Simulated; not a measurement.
**Sb started on a Li site next to a Li vacancy in rocksalt LiCl, 63 atoms, charge −1**

All numbers come from an electronic-structure code (PAW, plane waves, no spin–orbit coupling) at the single k point (¼, ¼, ¼) without its symmetry partners. The atoms were relaxed with PBEsol in a fixed cell; other functionals are single points on those atoms unless said otherwise. The valence top and gap of the host come from its small cell on a dense mesh, with the band extrema sought between the mesh points, lined up by the mean potential, PBEsol gap 6.34 eV, r²SCAN gap 7.46 eV. The charge correction uses an assumed dielectric constant of 11.

Cell: a = 10.133 Å, b = 10.133 Å, c = 10.133 Å, α = 90.00°, β = 90.00°, γ = 90.00°.

Nearest atoms after relaxation, from the placed atom (for vacancies from the middle of the vacant sites): Cl at 2.56 Å, Cl at 2.57 Å, Cl at 2.87 Å, Cl at 2.88 Å, Li at 3.13 Å, Li at 3.20 Å, Cl at 3.20 Å, Li at 3.21 Å.

Chemical potentials μ are those of reference phases of the elements at zero temperature by the same functional (the usual solids, diamond for C, grey Sn, and the molecules H2, N2, O2, F2, Cl2, Br2 and S8).

| functional | E(defect) − E(host) − Σ nμ + q·E_VBM (eV) | monopole (eV) | alignment (eV) | formation energy at E_F = VBM (eV) | moment (μB) | wall time, shared host |
| --- | --- | --- | --- | --- | --- | --- |
| PBEsol | 11.52 | 0.18 | -0.19 | 11.51 | 0 (no spin) | 3.3 min on 8 threads of EPYC 7R43 (relaxation) |

(1) Estimate the formation energy and moment that r²SCAN gives on these atoms.

(2) How does the monopole term follow by hand for this cubic cell?

r²SCAN one-electron levels near the gap (the ten most localised at most), from the host's valence top, not corrected for the charge's images:

| level (eV) | spin | filling | atoms sharing it | element of the atom with most weight |
| --- | --- | --- | --- | --- |
| -0.25 | both | 2.00 | 25.1 | spread |
| -0.21 | both | 2.00 | 17.5 | Cl |
| -0.20 | both | 2.00 | 22.2 | spread |
| -0.09 | both | 2.00 | 24.8 | spread |
| 0.10 | both | 2.00 | 15.6 | Cl |
| 0.11 | both | 2.00 | 13.0 | Cl |
| 0.50 | both | 2.00 | 10.8 | Sb |
| 3.62 | both | 2.00 | 3.2 | Sb |
| 4.89 | both | 0.00 | 3.1 | Sb |
| 5.60 | both | 0.00 | 3.8 | Sb |

All elements are taken at their own reference at once; growth conditions shift these energies, within the limits that competing phases set.

One k point and a cell of this size can leave errors of several tenths of an eV in such numbers.

Results:

(1) 12.74 eV at E_F = VBM (12.75 eV before the monopole term 0.18 eV and the alignment -0.19 eV), moment 0 (no spin).

(2) q²·α·e²/(4πε₀)/(2εL) with the Madelung constant α = 2.837 and e²/4πε₀ = 14.40 eV·Å: 1 × 2.837 × 14.40 / (2 × 11 × 10.133) = 0.18 eV.
